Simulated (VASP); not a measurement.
## PtSe2: relaxation of cell and atoms with PBE+D3(BJ)

The system is PtSe2, a slab with vacuum.

```
Pt Se
1.0
     3.58436    0.00000    0.00000
    -1.79218    3.10414    0.00000
     0.00000    0.00000   21.11456
Pt Se
1 2
Direct
  0.00000 0.00000 0.50000
  0.33333 0.66667 0.57062
  0.33333 0.66667 0.42938
```

The cell was built by a generator and needn't be a form met in nature.

- Program: VASP 6.6.1
- Task: relaxation of cell and atoms
- Functional: PBE
- Dispersion: D3(BJ)
- Potentials or basis: VASP PAW PBE potentials, release 64 (Pt, Se)
- Cutoff: 600 eV
- k mesh: 12 × 12 × 1
- Occupations: gaussian, width 0.03 eV
- Spin: no spin polarisation
- Further INCAR settings: ALGO = Normal; EDIFF = 1e-07; IBRION = 2; EDIFFG = -0.005; NSW = 90; ISIF = 3

| Property | Result |
| --- | --- |
| Relaxed volume | 78.36 Å³/atom |
| Relaxed cell | a = 3.586 Å, b = 3.586 Å, c = 21.115 Å, α = 90.00°, β = 90.00°, γ = 120.00° |
| Space group after relaxing (to 0.05 Å) | P-6m2 (No. 187) |
| Energy gained by relaxing | 0.0 meV/atom |
| Ionic steps | 6 |
| Largest force after relaxing | 0.004 eV/Å |
| Band gap on the k mesh | none (metal or under the smearing width) |
| Dispersion energy per atom | -0.309 eV |

Forces on the atoms (eV/Å):
```
Pt   0.000  0.000  0.000
Se   0.000  0.000 -0.004
Se   0.000  0.000  0.004
```

Final structure:
```
Pt Se
1.0
     3.58552    0.00000    0.00000
    -1.79276    3.10515    0.00000
     0.00000    0.00000   21.11456
Pt Se
1 2
Cartesian
  0.0000 0.0000 10.5573
  0.0000 2.0701 12.0480
  0.0000 2.0701 9.0666
```

Levels at points of the mesh, in eV from the Fermi level:
```csv
k point,band 9,band 10,band 11,band 12,band 13,band 14
"(0.00, 0.00, 0.00)",-1.66,0.67,0.67,0.91,0.91,2.80
"(0.50, 0.00, 0.00)",-2.74,-1.97,-1.48,1.08,1.42,3.06
```

It took 110 s on 4 MPI ranks on AMD EPYC 7R43 64-Core Processor (Zen 3), on a shared host, peak memory 0.46 GiB a rank.

Spin-orbit coupling is left out, which matters for the levels of Pt.
